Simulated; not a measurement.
Computed with DFT PBE, scalar-relativistic, plane waves, PAW. The screen uses 420 eV, coarse Γ-centred meshes (up to 0.6 Å⁻¹ on the start cell), Gaussian smearing of 0.2 eV, tolerances of 0.08 eV/Å and 0.8 GPa and 16 steps at most, with the symmetry of each start kept. Magnetic atoms start with parallel moments. Energies are free energies per atom, good to about 0.1 eV/atom between metallic cells, end volumes are rough, and groups of ends are read at 0.1 Å.

Two unrelaxed guesses for NiMoIrPdW:

A.

```xyz
5
Lattice="4.0141 0.0000 0.0000 -2.0070 3.4763 0.0000 0.0000 0.0000 5.6761" Properties=species:S:1:pos:R:3 pbc="T T T"
Ni    0.0000    2.3175    2.4100
Mo    2.0070    1.1588    1.1196
Pd    0.0000    2.3175    4.8853
Ir    0.0000    0.0000    3.5533
W     0.0000    0.0000    1.4331
```

B.

```xyz
5
Lattice="4.4914 0.0000 0.0000 -2.2457 3.8897 0.0000 0.0000 0.0000 5.0373" Properties=species:S:1:pos:R:3 pbc="T T T"
Ni    2.2457    1.2966    0.0000
Mo    0.0000    0.0000    0.0000
Pd    2.2457    1.2966    2.5187
Ir    0.0000    2.5931    0.0000
W     0.0000    0.0000    2.5187
```

**Question.** Which is lower as given, and which after relaxing?

**Answer.** As given, B is lower by 0.41 eV/atom. Relaxed, A is lower by 0.51 eV/atom, so the order turns round. A goes from P3m1 at 15.8 Å³/atom to P3m1 at 15.9 Å³/atom and gains 0.93 eV/atom. B goes from P-6m2 at 17.6 Å³/atom to P-6m2 at 17.0 Å³/atom and gains 0.02 eV/atom. The closest pair in A goes from Ir–W at 2.12 Å to Ni–Mo at 2.43 Å. The closest pair in B goes from Mo–W and Ni–Pd at 2.52 Å to Mo–W and Ni–Pd at 2.46 Å. At the end: counting all near atoms (those within 1.25 times the shortest distance at each site; a plus sign parts nearer from farther groups), A has Ni 11, Mo 3+6, Pd 8, Ir 11, W 11 and B has Ni 8, Mo 8, Pd 5, Ir 6, W 5. The lowest end among all the guesses of this search lies 0.16 eV/atom under the better of the two.

Spin–orbit coupling, which can matter for Ir and W, is left out. The starting moments died out in these cells; another start or a finer mesh might hold them.

Time and hardware: of two of the runs behind this (PBE cell relaxation; inputs of 5 atoms), the shorter took 42 s of wall time and the longer 2.5 min, on one thread of Intel Xeon Platinum 8488C (Sapphire Rapids). Launch command: `dft run input.yaml --threads 1 --pin off --max-ram 2560MiB --backend cpu --events-out ev --progress --plain --runs-dir out`. The hosts were shared, and the program was a development build.
